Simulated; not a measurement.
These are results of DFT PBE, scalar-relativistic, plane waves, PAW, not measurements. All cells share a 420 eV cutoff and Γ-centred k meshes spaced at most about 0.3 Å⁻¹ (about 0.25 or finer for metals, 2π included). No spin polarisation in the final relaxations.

All energies are static (0 K, no zero-point motion). All come from trial cells, and lower structures may exist.

Question: Which of these relaxed structures of Hf4N is the lowest in energy?
A.

Space group Im-3m (No. 229). a = 5.727 Å, b = 5.727 Å, c = 5.727 Å, α = 90.00°, β = 90.00°, γ = 90.00°
```json
{"atom": "Hf", "site": "8c", "symmetry": ".-3m", "x": "0.2500", "y": "0.2500", "z": "0.2500"}
{"atom": "N", "site": "2a", "symmetry": "m-3m", "x": "0.0000", "y": "0.0000", "z": "0.0000"}
```

B.

Space group I4/mmm (No. 139). a = 4.493 Å, b = 4.493 Å, c = 9.199 Å, α = 90.00°, β = 90.00°, γ = 90.00°
```csv
atom,site,symmetry,x,y,z
Hf,4c,mmm.,0.5000,0.0000,0.0000
Hf,4e,4mm,0.0000,0.0000,0.2413
N,2a,4/mmm,0.0000,0.0000,0.0000
```

C.

Space group Pm-3m (No. 221). a = 4.512 Å, b = 4.512 Å, c = 4.512 Å, α = 90.00°, β = 90.00°, γ = 90.00°
```json
{"atom": "Hf", "site": "1a", "symmetry": "m-3m", "x": "0.0000", "y": "0.0000", "z": "0.0000"}
{"atom": "Hf", "site": "3c", "symmetry": "4/mm.m", "x": "0.5000", "y": "0.5000", "z": "0.0000"}
{"atom": "N", "site": "1b", "symmetry": "m-3m", "x": "0.5000", "y": "0.5000", "z": "0.5000"}
```

Answer: B. It has space group I4/mmm (No. 139); the next, C, with space group Pm-3m (No. 221), lies 25 meV/atom higher. Counting Hf atoms around N (those within 1.25 times the shortest such distance or 1.15 times the sum of covalent radii), the lowest and the next both have N 6.

Spin–orbit coupling, which can matter for Hf, is left out. A magnetic state wasn't ruled out in cells without spin, among them I4/mmm, Pm-3m, Im-3m. Cells relaxed within their symmetry can be saddle points. Some candidate types were left out of the draw beforehand, so a known form may be missing.

Cost: 3 of the runs behind this (PBE cell relaxation; inputs of 5 atoms) took 45 s to 4.2 min of wall time each, on one thread of Intel Xeon Platinum 8488C (Sapphire Rapids). Launch command: `dft run input.yaml --threads 1 --pin off --max-ram 2560MiB --backend cpu --events-out ev --progress --plain --runs-dir out`. The hosts were shared with other jobs. The program was a development build.
